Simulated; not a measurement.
**Two runs on CuO**

The cell was built from the CsCl type and relaxed in the same program, and has space group Pm-3m; it needn't be a known or the stable phase.

First run: DFT, PBE, all-electron LAPW, Dirac equation with spin-orbit coupling.

Command: `dft run input.yaml --threads 1 --pin off --max-ram 2048MiB --backend cpu --events-out ev --progress --plain --runs-dir out` The run took 2.4 min on 1 thread of Arm Neoverse V2, with other jobs on the host, peak memory 0.61 GiB.

```yaml
crystal:
  lattice:
    - [2.6368332336, 0.0, 0.0]
    - [0.0, 2.6368332336, 0.0]
    - [0.0, 0.0, 2.6368332336]
  atoms:
    - { symbol: Cu, position: [0.0, 0.0, 0.0] }
    - { symbol: O, position: [0.5, 0.5, 0.5] }
kpoints:
  mp_grid: { grid: [12, 12, 12] }
  band_path:
    path:
      - [0.0, 0.0, 0.0]
      - [0.0, 0.5, 0.0]
      - [0.5, 0.5, 0.0]
      - [0.0, 0.0, 0.0]
      - [0.5, 0.5, 0.5]
      - [0.0, 0.5, 0.0]
      - [0.5, 0.5, 0.5]
      - [0.5, 0.5, 0.0]
    npoints: 5
scf:
  occupations: { method: fermi_dirac, width: 0.08 }
hamiltonian:
  xc: pbe
  pseudopotentials: { kind: all_electron, lapw: { basis_error: 0.00025 } }
output:
  forces: true
  stress: true
  eigenvalues: true
magnetization:
  noncollinear: true
  spin_orbit: true
```

Result: converged; pressure 0.02 GPa; 9 SCF iterations.

The input is then changed:

```diff
@@ -22,6 +22,7 @@
 scf:
   occupations: { method: fermi_dirac, width: 0.08 }
+  algorithm: direct_min
 hamiltonian:
-  xc: pbe
+  xc: lda
   pseudopotentials: { kind: all_electron, lapw: { basis_error: 0.00025 } }
 output:
```

**Question.** What does the second run give?

**Answer.** It converged; pressure -16.67 GPa; 7 SCF iterations.

The results part of its log:

```
SCF 1 converged in 7 iterations: F = -47000.021478 eV  dr2 = 7.50e-12
NSCF: frozen V_eff on 36 k-points
SCF converged after 7 iterations
Stability not checked: this state was not tested for a lower state beside it, because a direct minimisation reached the state, and no test of it is asked (direct_minimisation; see scf.lower_state_search)
Magnetization: |M| = 0.0000 μB,  M = (+0.0000, +0.0000, +0.0000) μB
Absolute magnetization: 0.0000 μB (∫|m|)
  site 0: m = (+0.0000, +0.0000, +0.0000) μB, |m| = 0.0000 μB  (R = 1.24 Å)
  site 1: m = (+0.0000, +0.0000, +0.0000) μB, |m| = 0.0000 μB  (R = 1.05 Å)
Free energy (F): -47000.021478 eV
Harris-Foulkes:  -47000.021478 eV  (|F-HF|=5.82e-10)
Internal energy: -46999.959839 eV  (E = F + TS)
E sigma→0 (E₀):  -46999.990659 eV
Entropy (-TS):   -0.061639 eV (-30.820 meV/atom)
Fermi energy:    13.023988 eV
--- Per-component energies (eV) ---
  E_band       = -1365.929342
  E_kinetic    = 47746.865444
  E_xc         = -1987.464146
  E_electrostatic = -92759.361137  (all electrons and nuclei)
  E_smearing   = -0.061639  (= −TS)
  E_closure    = 0.000000  (closes the sum)
  Σ components = -47000.021478   (vs F -47000.021478, Δ=0.00e0)
  Basis errors (estimates in eV, not in F): energy 5.7e-5 per atom: plane waves 5.0e-5 (2.6e-5 summed), levels above the bands 1.1e-96, relativity 2.2e-9, radial functions 6.3e-6, core shells 5.1e-11; eigenvalues (radial functions only) 1.1e-6; not estimated: angular momenta, meshes, grids; target (lapw.basis_error) 2.5e-4; muffin-tin radii O 1.045 Å, Cu 1.238 Å
--- Forces (eV/Å), atoms counted from 1 ---
  atom   1  Cu     0.00000000     0.00000000    -0.00000000
  atom   2  O     -0.00000000    -0.00000000     0.00000000
  max |Σ_I F_I| component: 1.98e-25 eV/Å
--- Stress (GPa, compression-positive) ---
      -16.665520       0.000000       0.000000
        0.000000     -16.665520       0.000000
        0.000000       0.000000     -16.665520
  P = ⅓ Tr σ = -16.6655 GPa (-166.655 kbar)
--- Band table (eV; the first three rows and the last of 84) ---
  k-point 0: bands = ["-489.2054", "-489.2054", "-98.2143", "-98.2143", "-57.7921", "-57.7921", "-55.1839", "-55.1839", "-55.1839", "-55.1839", "-5.9639", "-5.9639", "9.7524", "9.7524", "9.7524", "9.7524", "11.1680", "11.1680", "11.2204", "11.2204", "11.2204", "11.2204", "11.3649", "11.3649", "11.3649", "11.3649", "11.5353", "11.5353", "13.6772", "13.6772", "28.5951", "28.5951", "28.5951", "28.5951", "32.1095", "32.1095"]
  k-point 1: bands = ["-489.2054", "-489.2054", "-98.2141", "-98.2141", "-57.7928", "-57.7928", "-55.1858", "-55.1858", "-55.1837", "-55.1837", "-5.8927", "-5.8927", "9.5436", "9.5436", "9.7691", "9.7691", "10.7705", "10.7705", "10.8782", "10.8782", "10.8890", "10.8890", "11.4207", "11.4207", "11.7606", "11.7606", "11.8532", "11.8532", "14.2507", "14.2507", "27.9894", "27.9894", "28.6668", "28.6668", "32.1005", "32.1005"]
  k-point 2: bands = ["-489.2054", "-489.2054", "-98.2135", "-98.2135", "-57.7947", "-57.7947", "-55.1908", "-55.1908", "-55.1831", "-55.1831", "-5.6902", "-5.6902", "8.6239", "8.6239", "9.8145", "9.8145", "10.3957", "10.3957", "10.4885", "10.4885", "10.7918", "10.7918", "11.4357", "11.4357", "12.2355", "12.2355", "12.3171", "12.3171", "15.2853", "15.2853", "26.6441", "26.6441", "28.8821", "28.8821", "31.8202", "31.8202"]
  k-point 83: bands = ["-489.2054", "-489.2054", "-98.2051", "-98.2051", "-57.8218", "-57.8218", "-55.2187", "-55.2187", "-55.2187", "-55.2187", "-3.0448", "-3.0448", "7.1403", "7.1403", "7.1403", "7.1403", "7.1754", "7.1754", "11.8917", "11.8917", "11.8917", "11.8917", "13.2936", "13.2936", "13.2936", "13.2936", "13.3930", "13.3930", "19.6581", "19.6581", "19.9006", "19.9006", "19.9006", "19.9006", "25.6471", "25.6471"]
```
